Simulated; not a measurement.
Start of a relaxation of Si₅GeC₆:

```yaml
crystal:
  lattice:
    - [3.43063, 0.00000, 0.00000]
    - [-1.71531, 2.97101, 0.00000]
    - [0.00000, 0.00000, 16.88993]
  atoms:
    - { symbol: Si, position: [0.33333, 0.66667, 0.00000] }
    - { symbol: Si, position: [0.33333, 0.66667, 0.33333] }
    - { symbol: Si, position: [0.33333, 0.66667, 0.66667] }
    - { symbol: Si, position: [0.66667, 0.33333, 0.16667] }
    - { symbol: Si, position: [0.66667, 0.33333, 0.50000] }
    - { symbol: Ge, position: [0.66667, 0.33333, 0.83333] }
    - { symbol: C, position: [0.33333, 0.66667, 0.12833] }
    - { symbol: C, position: [0.33333, 0.66667, 0.46167] }
    - { symbol: C, position: [0.33333, 0.66667, 0.79500] }
    - { symbol: C, position: [0.66667, 0.33333, 0.29500] }
    - { symbol: C, position: [0.66667, 0.33333, 0.62833] }
    - { symbol: C, position: [0.66667, 0.33333, 0.96167] }
```

Theory: DFT PBE, scalar-relativistic, plane waves, PAW. Cutoff 420 eV, Gaussian smearing, Γ-centred meshes. Cell and atoms relax first on a coarse mesh and then on a converged one. In between, the cell is made exact in the group found at 0.06 Å. The steps can't lower the symmetry of their start. No spin polarisation.

A guess keeps its type if space group and coordination stay and the shape of the cell changes little (axis ratios within about 15 %, angles within 6°); the volume may change.

Task: Does it keep its structure type, or change into something else?

Result: It keeps its type. The symmetry stays P3m1 (No. 156). The volume per atom shrinks by 24.9 %, from 14.3 to 10.8 Å³. The shortest distance goes from 2.08 Å (Ge–C and Si–C) to 1.89 Å (Si–C). The ratio c/a of the conventional cell changes by a factor of 1.00. Counting neighbours within 15 % of an atom's shortest distance, the start has C 4, Ge 4, Si 4 and the end C 4, Ge 4, Si 4.

The last run used a 12×12×2 mesh (in the run's order of axes) for its 12-atom cell and Gaussian smearing of 0.02 eV. A later test with randomly moved atoms came back to the same energy, though modes that don't fit the test's cell weren't probed.

Wall times with 12 atoms in the input, where recorded: PBE single point, 8.2 s; PBE cell relaxation (2 runs), 63 s to 2.6 min each. They ran on one thread of AMD EPYC (Zen 3). Launch command: `dft run input.yaml --threads 1 --pin off --max-ram 2560MiB --backend cpu --events-out ev --progress --plain --runs-dir out`. The times give a sense of scale, and aren't a controlled comparison. The hosts were shared, and the program was a development build.
